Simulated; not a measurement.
# Sc3Hg on several prototypes: a ranking of structure types by relaxed energy

Program: the Python package of the program (0.2.0).

At the Python prompt:
```pycon
>>> import warnings
>>> import dft
>>> import numpy as np
>>> import spglib
>>> def reo3(A, B, a):
...     return (
...         dft.Lattice.cubic(a)
...         .space_group(221)
...         .atom(A, (0, 0, 0))
...         .atom(B, (0.5, 0, 0))
...     )
...
>>> def fe3al(a_site, b_site, a):
...     return (
...         dft.Lattice.fcc(a)
...         .space_group(225)
...         .atom(a_site, (0, 0, 0))
...         .atom(b_site, (0.5, 0.5, 0.5))
...         .atom(b_site, (0.25, 0.25, 0.25))
...         .primitive()
...     )
...
>>> def cu3au(a_site, b_site, a):
...     return (
...         dft.Lattice.cubic(a)
...         .space_group(221)
...         .atom(a_site, (0, 0, 0))
...         .atom(b_site, (0, 0.5, 0.5))
...     )
...
>>> def ground_state(name, crystal):
...     calc = crystal.calculation()
...     calc = calc.functional("r2SCAN").scf(tolerance=1e-08)
...     calc = calc.basis(600)
...     calc = calc.kpoints(spacing=0.3).occupations("gaussian", width=0.05)
...     calc = calc.stress()
...     calc = calc.band_table()
...     calc = calc.relax(force_tolerance=0.03, max_steps=40, cell=True)
...     return calc.run(threads=1)
...
>>> def volume_per_atom(outcome):
...     return abs(np.linalg.det(outcome.lattice.cell_ang)) / len(outcome.lattice.sites)
...
>>> def space_group(outcome):
...     sites = outcome.report["lattice"]["sites"]
...     kinds = sorted({site["symbol"] for site in sites})
...     cell = (outcome.lattice.cell_ang, [site["position_frac"] for site in sites], [kinds.index(site["symbol"]) for site in sites])
...     return spglib.get_spacegroup(cell, symprec=0.01)
...
>>> # starting lattice constants are rough guesses; the relaxation finds the rest
>>> warnings.simplefilter("ignore", dft.DeckWarning)
>>> phases = {}
>>> phases["ReO3"] = reo3("Hg", "Sc", 4.87)
>>> phases["Fe3Al"] = fe3al("Hg", "Sc", 7.09)
>>> phases["Cu3Au"] = cu3au("Hg", "Sc", 4.46)
>>> done = {}
>>> for name, crystal in phases.items():
...     try:
...         done[name] = ground_state(name, crystal)
...     except dft.NonConvergedError as error:
...         print(name, "did not converge:", str(error)[:120])
...

>>> energy = {name: o.report["energy_sigma0_ev"] / len(o.lattice.sites) for name, o in done.items()}
>>> lowest = min(energy.values())
>>> rows = [(name, len(o.lattice.sites), 1000 * (energy[name] - lowest), volume_per_atom(o), space_group(o)) for name, o in done.items()]
>>> rows.sort(key=lambda row: row[2])
>>> print("     phase       atoms  dE (meV/atom)  V (A^3/atom)  space group")
     phase       atoms  dE (meV/atom)  V (A^3/atom)  space group
>>> for row in rows:
...     print(f"{str(row[0]):>10}  {row[1]:10d}  {row[2]:13.1f}  {row[3]:12.3f}  {str(row[4]):>11}")
...
     Cu3Au           4            0.0        22.126  Pm-3m (221)
     Fe3Al           4          173.5        22.417  Fm-3m (225)
      ReO3           4          995.3        38.537  Pm-3m (221)
```

The run is spin-unpolarised. The program warned that this SCF threshold is loose for forces or stresses. Spin-orbit coupling, which matters for elements this heavy, is left out. The cells are built on prototypes, so most aren't the phase found in nature. Rows bear the name of their start, and a relaxation keeps or raises the symmetry. Differences under about 40 meV an atom lie within the error of mesh and functional. The script silences the warnings on its input, which a real study should read. Timing: 92 s on 1 thread of Arm Neoverse V2, on a shared host, peak memory 0.91 GiB.

(Lines on the test bed's own set-up are left out of the output.)
